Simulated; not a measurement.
Input and command of a calculation (plane waves; scalar-relativistic PAW potentials unless the input names others):

```yaml
crystal:
  lattice:
    - [0.0, 3.0917172631, 3.0917172631]
    - [3.0917172631, 0.0, 3.0917172631]
    - [3.0917172631, 3.0917172631, 0.0]
  atoms:
    - { symbol: P, position: [0.0, 0.0, 0.0] }
    - { symbol: Pd, position: [0.5, 0.5, 0.5] }
    - { symbol: Pd, position: [0.25, 0.25, 0.25] }
    - { symbol: Pd, position: [0.75, 0.75, 0.75] }
basis:
  ecutwfc: 420
kpoints:
  mp_grid: { grid: [18, 18, 18] }
hamiltonian:
  xc: pbe
  dispersion: d3bj
scf:
  occupations: { method: gaussian, width: 0.1 }
output:
  forces: true
  eigenvalues: true
  stress: true
```

```bash
dft run input.yaml --threads 1 --pin off --max-ram 2560MiB --backend cpu --events-out ev --progress --plain --runs-dir out
```

Abridged log:
```
Pseudopotentials: kind: paw
Pseudopotential: P, paw, valence charge 5, recommended cutoff 420 eV (normal)
Pseudopotential: Pd, paw, valence charge 18, recommended cutoff 420 eV (normal)
Functional definition: PBE
Crystal: 4 atoms, lattice volume = 59.106 Å³
Basis set: ecut = 420 eV, 1139 PW (Γ), exchange–correlation on 60×60×60 points (8 copies of the dense FFT grid, shifted against one another)
Bands: 36, of which v1, the nominal top of the filled ones, is band 30 counted from 1 (29 counted from 0)
Symmetry: 48 space group operations
Space group: Fm-3m (ITA 225), of the structure as read, at distance tolerance 3.9e-5 Å
k-points: 195 of 5832
Initial density: superposition of atomic densities (neutral atoms: chi_scale 0, normalization atom), corrected by the library's trained network
Initial wavefunctions: pseudopotential atomic-orbital guess
Functional: x = pbe(κ = 0.804, μ = 0.21951497), c = pbe(β = 0.06672455)
SCF iter   1: F=—  HF=-21677.136942 eV  |F-HF|=—  |Δ(HF+E_count)|=         —  Δρ=3.12e-3  dr2=3.11e-3  ethr=1.77e-3  ⟨swp⟩=5.9  Hψ=28850  notcnv=0  defer=3
SCF iter   2: F=—  HF=-21677.137456 eV  |F-HF|=—  |Δ(HF+E_count)|=   5.14e-4  Δρ=1.59e-3  dr2=6.92e-4  ethr=5.26e-6  ⟨swp⟩=2.2  Hψ=11607  notcnv=0  defer=12
SCF iter   3: F=—  HF=-21677.137708 eV  |F-HF|=—  |Δ(HF+E_count)|=   2.52e-4  Δρ=3.04e-4  dr2=5.03e-5  ethr=1.17e-6  ⟨swp⟩=2.0  Hψ=9433  notcnv=0  defer=12
SCF iter   4: F=—  HF=-21677.137714 eV  |F-HF|=—  |Δ(HF+E_count)|=   6.31e-6  Δρ=8.95e-5  dr2=7.08e-6  ethr=8.52e-8  ⟨swp⟩=2.4  Hψ=10159  notcnv=0  defer=12
SCF iter   5: F=—  HF=-21677.137714 eV  |F-HF|=—  |Δ(HF+E_count)|=   7.96e-7  Δρ=2.05e-5  dr2=3.57e-7  ethr=1.20e-8  ⟨swp⟩=2.3  Hψ=10283  notcnv=0  defer=12
SCF iter   6: F=-21677.137714 eV  HF=-21677.137714 eV  |F-HF|=7.35e-9  |Δ(HF+E_count)|=   4.03e-8  Δρ=5.99e-6  dr2=1.66e-8  ethr=1.69e-10  ⟨swp⟩=7.7  Hψ=27509  notcnv=0
SCF 1 converged in 6 iterations: F = -21677.137714 eV  dr2 = 1.66e-8
SCF converged after 6 iterations
Free energy (F): -21677.137714 eV
Harris-Foulkes:  -21677.137714 eV  (|F-HF|=7.35e-9)
Internal energy: -21677.123456 eV  (E = F + TS)
E sigma→0 (E₀):  -21677.130585 eV
Entropy (-TS):   -0.014257 eV (-3.564 meV/atom)
Fermi energy:    17.808164 eV
  E_disp       = -2.457067  (pairwise vdW)
--- Forces (eV/Å), atoms counted from 1 ---
  atom   1  P      0.00000000     0.00000000     0.00000000
  atom   2  Pd     0.00000000     0.00000000     0.00000000
  atom   3  Pd     0.00000000     0.00000000     0.00000000
  atom   4  Pd     0.00000000     0.00000000     0.00000000
--- Stress (GPa, compression-positive) ---
       -6.841511       0.000000       0.000000
        0.000000      -6.841511       0.000000
        0.000000       0.000000      -6.841511
  P = ⅓ Tr σ = -6.8415 GPa (-68.415 kbar)
```

Apart from outputs, empty bands and the relaxation, which only the reference makes, the input differs from a reference run on usual settings in hamiltonian.dispersion: not typed → "d3bj"; kpoints.mp_grid.grid: [14, 14, 14] → [18, 18, 18]. The reference, at the same geometry, ended its own course with pressure 0.00 GPa, largest force 0.000 eV/Å, no gap on the mesh. This run converged in 6 SCF iterations with an energy at zero smearing 615 meV/atom below the reference's (the Hamiltonian itself differs), pressure -6.84 GPa, largest force 0.000 eV/Å, no gap on the mesh.

The run took 11 s on 1 thread of Intel(R) Xeon(R) 6975P-C (Granite Rapids), on a shared host, peak memory 0.56 GiB.